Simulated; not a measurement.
B4Sb3N (ordering on zincblende): the band gap by level of theory

All numbers come from an electronic-structure code. The calculation is non-magnetic, and the structure need not be a phase that has been made.

The cell is an ordered 8-atom cell of B4Sb3N on the zincblende lattice (Cm); cell and atoms were relaxed with r2SCAN. Space group Cm (No. 8), monoclinic; conventional cell a = 11.305 Å, b = 3.540 Å, c = 6.051 Å, β = 99.8°, 14.92 Å³ an atom. Around N lie 4 B at 1.56–2.03 Å; around Sb lie 4 B at 2.23–2.44 Å and 1 Sb at 3.38 Å; around Sb lie 4 B at 2.17–2.31 Å and 3 Sb at 3.29–3.38 Å; around Sb lie 4 B at 2.18–2.26 Å and 2 Sb at 3.29 Å; around B lie 2 N at 2.03 Å and 2 Sb at 2.26–2.44 Å; around B lie 1 N at 1.57 Å and 3 Sb at 2.31–2.35 Å; around B lie 1 N at 1.56 Å and 3 Sb at 2.26 Å; around B lie 4 Sb at 2.17–2.23 Å.

```
CELL_PARAMETERS angstrom
5.65244 -1.77022 0.00063
5.65244 1.77022 0.00063
-1.02703 0.00000 5.96334
ATOMIC_POSITIONS crystal
N 0.00392 0.00392 0.02079
Sb 0.50292 0.50292 0.49310
Sb 0.74341 0.74341 0.22929
Sb 0.25121 0.25121 0.77282
B 0.45291 0.45291 0.87045
B 0.94888 0.94888 0.24140
B 0.14364 0.14364 0.05535
B 0.70311 0.70311 0.56679
```

Band edges at fixed r2SCAN geometry:
```
  level  k mesh             gap (eV)  kind  edges  least direct gap (eV)        rough cost
    PBE   8×8×4  none (overlap 0.28)     –      –                      –  100 core-seconds
PBE+SOC   8×8×4  none (overlap 0.27)     –      –                      –    9 core-minutes
 r2SCAN   8×8×4  none (overlap 0.31)     –      –                      –  2.6 core-minutes
```
All runs use a smearing of 0.02 eV.
Wave cutoffs: 420 eV, 500 eV (r2SCAN).
Points off the special ones are mesh points or PBE's searched band edges, reused at the other levels.
Costs come from shared machines and give only the order; PBE's includes the band path. The runs had 4 threads of Intel(R) Xeon(R) Processor @ 2.50GHz (Skylake/Cascade Lake), with other jobs on the host.

With r2SCAN the bands overlap by 0.31 eV (counted from 1, band 31 peaks at k = (1/8, 1/8, -1/4) and band 32 bottoms out at Y₂): no gap. PBE+SOC gives no gap: the lowest nominally empty band dips 0.27 eV below the top of the last filled one (its bottom at C₂–Y₂ (0.90 of the way from C₂), the top at A–Γ (0.60 of the way from A)), so the cell is a metal or semimetal at this level.

No level opens a gap, but no hybrid is among them, and semilocal functionals can close a real gap.

Only the levels marked +SOC include spin-orbit coupling.

Coordinates of k points refer to the reciprocal vectors of the primitive cell of the runs.
